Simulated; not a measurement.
## Ir₃W: relaxation step by step

Recipe of this trial structure of Ir₃W: random cell by space group and Wyckoff sites (Immm, No. 71). Lengths were set from tabulated atomic sizes, so they are only a guess.

```xyz
4
Lattice="-1.8018 3.0306 3.1767 1.8018 -3.0306 3.1767 1.8018 3.0306 -3.1767" Properties=species:S:1:pos:R:3 pbc="T T T"
Ir    0.0000    2.0903    0.0000
Ir    0.0000    3.9710    0.0000
Ir    0.0000    0.0000    0.0000
W     0.0000    0.0000    3.1767
```

Theory: DFT PBE, scalar-relativistic, plane waves, PAW. Cutoff 420 eV, Gaussian smearing, Γ-centred meshes. Cell and atoms relax first on a coarse mesh and then on a finer one. In between, the cell is made exact in the group found at 0.06 Å. In metals the finer mesh still leaves noise of several meV/atom or more. The steps can't lower the symmetry of their start. No spin polarisation in the relaxation; trial moments died out in a coarse test.

Steps on the 6×6×6 mesh (4 atoms, 27 steps). The free energy counts from the last step; some steps are skipped; the plane-wave basis is renewed at times, which shifts energy and pressure.

| step | ΔF (meV/atom) | V (Å³/atom) | P (GPa) | largest force component (eV/Å) |
| --- | --- | --- | --- | --- |
| 1 | 6818.5 | 17.35 | 184.79 | 39.846 |
| 4 | 1723.7 | 20.79 | 25.92 | 1.267 |
| 7 | 879.5 | 19.73 | -0.14 | 0.035 |
| 10 | 812.3 | 18.96 | 0.26 | 0.023 |
| 13 | 671.7 | 18.98 | 4.46 | 0.025 |
| 15 | 610.2 | 18.87 | -1.92 | 0.159 |
| 18 | 299.4 | 17.39 | -3.17 | 0.070 |
| 21 | 60.7 | 16.15 | -1.11 | 0.095 |
| 24 | 12.8 | 16.12 | 3.98 | 0.067 |
| 27 | 0.0 | 16.33 | 0.20 | 0.019 |

The relaxed structure, after a last relaxation on the converged mesh:

```
Ir W
1.0
    -1.35128    2.43393    4.96616
     1.35128   -2.43393    4.96616
     1.35128    2.43393   -4.96616
Ir W
3 1
Direct
  0.26880 0.26880 0.00000
  0.73120 0.73120 0.00000
  0.00000 0.00000 0.00000
  0.50000 0.00000 0.50000
```

The symmetry stays Immm (No. 71). The volume per atom shrinks by 5.8 %, from 17.3 to 16.3 Å³. The shortest distance goes from 1.88 Å (Ir–Ir) to 2.43 Å (Ir–W). The energy falls by about 6.8 eV/atom (the start's value is from the coarse mesh). The end is written in a standard setting, so origin, axes and order of atoms can differ from the start's. Around Ir on a site of symmetry mm2 lie 2 W at 2.66 Å and 7 Ir at 2.67–2.81 Å; around Ir on a site of symmetry mmm lie 2 W at 2.43 Å and 4 Ir at 2.67–2.70 Å; W is surrounded by 2 Ir at 2.43 Å, 4 Ir at 2.66 Å and 2 W at 2.70 Å.

```yaml
Volume_per_atom: 16.33 Å³
Density: 19.33 g/cm³
Energy_over_the_elements: +0.55 eV/atom
Gap_on_the_20×20×20_mesh_of_the_4-atom_cell: 0 eV (a metal)
```

Formation energies are uncorrected and refer to the elements' standard structures at the same level.

The last run used Gaussian smearing of 0.10 eV. Spin–orbit coupling, which can matter for Ir and W, is left out. A structure relaxed within its symmetry needn't be a true minimum. In all, the 3 runs took 3.7 min on 4 threads of Intel(R) Xeon(R) Platinum 8488C (Sapphire Rapids) (shared host).
